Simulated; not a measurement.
Method: DFT PBE, scalar-relativistic, plane waves, PAW. All cells share a 420 eV cutoff and Γ-centred k meshes spaced at most about 0.3 Å⁻¹ (2π included). No spin polarisation in the final relaxations.

All energies are static (0 K, no zero-point motion).

Compare these two cells of Mo₂WS₆, each relaxed at this level.

A.

```cif
data_structure
_symmetry_space_group_name_H-M 'P-6m2'
_symmetry_Int_Tables_number 187
_cell_length_a 3.1860
_cell_length_b 3.1860
_cell_length_c 23.3425
_cell_angle_alpha 90.000
_cell_angle_beta 90.000
_cell_angle_gamma 120.000
_cell_volume 205.20
loop_
_atom_site_label
_atom_site_type_symbol
_atom_site_symmetry_multiplicity
_atom_site_Wyckoff_symbol
_atom_site_fract_x
_atom_site_fract_y
_atom_site_fract_z
_atom_site_occupancy
Mo1 Mo 2 g 0.00000 0.00000 0.66634 1
W1 W 1 a 0.00000 0.00000 0.00000 1
S1 S 2 h 0.33333 0.66667 0.73326 1
S2 S 2 h 0.33333 0.66667 0.06733 1
S3 S 2 h 0.33333 0.66667 0.40059 1
```

B.

```cif
data_structure
_symmetry_space_group_name_H-M 'P1'
_symmetry_Int_Tables_number 1
_cell_length_a 5.6166
_cell_length_b 5.6354
_cell_length_c 7.4439
_cell_angle_alpha 82.875
_cell_angle_beta 76.028
_cell_angle_gamma 60.154
_cell_volume 198.31
loop_
_atom_site_label
_atom_site_type_symbol
_atom_site_symmetry_multiplicity
_atom_site_Wyckoff_symbol
_atom_site_fract_x
_atom_site_fract_y
_atom_site_fract_z
_atom_site_occupancy
Mo1 Mo 1 a 0.78448 0.38778 0.99662 1
Mo2 Mo 1 a 0.17214 0.61225 0.99664 1
W1 W 1 a 0.55044 0.00008 0.99602 1
S1 S 1 a 0.41483 0.68342 0.21344 1
S2 S 1 a 0.09984 0.31331 0.21344 1
S3 S 1 a 0.77898 0.99845 0.21375 1
S4 S 1 a 0.90551 0.67050 0.76913 1
S5 S 1 a 0.57421 0.33294 0.76914 1
S6 S 1 a 0.21956 0.00128 0.83182 1
```

Question: Which form is favoured at zero pressure, and by what margin per atom?

Answer: A is lower, by 182 meV/atom. A has space group P-6m2 (No. 187), 22.8 Å³/atom and a gap of 1.40 eV on its mesh; B has space group P1 (No. 1), 22.0 Å³/atom and a gap of 0.81 eV. Counting S atoms around Mo and W (those within 1.25 times the shortest such distance or 1.15 times the sum of covalent radii, 1.27 where that leaves under three), A and B both have Mo 6, W 6. Both come from invented guesses.

Weakly bound directions are ill-defined at this level, which has no dispersion term (P-6m2, P1), and this can change margins and order among such cells. Spin–orbit coupling, which can matter for W, is left out. Kohn–Sham gaps at this level usually fall short of measured ones. Cells relaxed within their symmetry can be saddle points.

Timing: of two of the runs behind this (PBE cell relaxation; inputs of 9 atoms), the shorter needed 62 s of wall time and the longer 2.5 min, on 4 threads of Arm Neoverse N1 or Arm Neoverse V2. Launch command: `dft run input.yaml --threads 4 --pin off --max-ram 8192MiB --backend cpu --events-out ev --progress --plain --runs-dir out`. The hosts were shared, and the program was a development build.
